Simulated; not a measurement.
**What a trial cell of Mg2Cu relaxes into**

Theory: DFT PBE, scalar-relativistic, plane waves, PAW. Cutoff 420 eV, Γ-centred k mesh, Gaussian smearing, no spin polarisation in the final step.

The start puts Mg2Cu on the sites of a reported TbCd2 cell (P6/mmm, No. 191), with Cu in place of Tb, Mg in place of Cd, at a guessed volume.

```xyz
3
Lattice="4.4358 0.0000 0.0000 -2.2179 3.8415 0.0000 0.0000 0.0000 3.1200" Properties=species:S:1:pos:R:3 pbc="T T T"
Mg    0.0000    2.5610    1.5600
Mg    2.2179    1.2805    1.5600
Cu    0.0000    0.0000    0.0000
```

Cell and atoms relax at zero pressure; the relaxation can't lower the symmetry of the start.

The zero of energy is the elements' standard structures at the same level; no fitted shifts are applied.

What does it relax into?

It keeps P6/mmm (No. 191). Conventional cell: a = 4.669 Å, c = 2.800 Å. Around Mg lie 5 Mg at 2.70–2.80 Å and 6 Cu at 3.04 Å; Cu has 2 Cu at 2.80 Å and 12 Mg at 3.04 Å.

```
Mg Cu
1.0
     4.66886    0.00000    0.00000
    -2.33443    4.04335    0.00000
     0.00000    0.00000    2.79969
Mg Cu
2 1
Direct
  0.33333 0.66667 0.50000
  0.66667 0.33333 0.50000
  0.00000 0.00000 0.00000
```

What are its volume, energy, density and gap?

The volume per atom is 17.62 Å³. The density is 3.52 g/cm³ and the energy over the elements is 0.14 eV/atom. The gap on the 12×12×14 mesh is 0 eV (a metal).

The final run used a 12×12×14 mesh on its 3-atom cell and 0.10 eV smearing. The k mesh leaves about 4 meV/atom of noise in metals. Symmetry constrained the relaxation, so the result can be a saddle point. The steps took roughly 40 core-seconds in all.

Cost: 2 runs of about 0.6 core-minutes in all, on Intel Xeon 6975P-C (Granite Rapids) (shared hosts).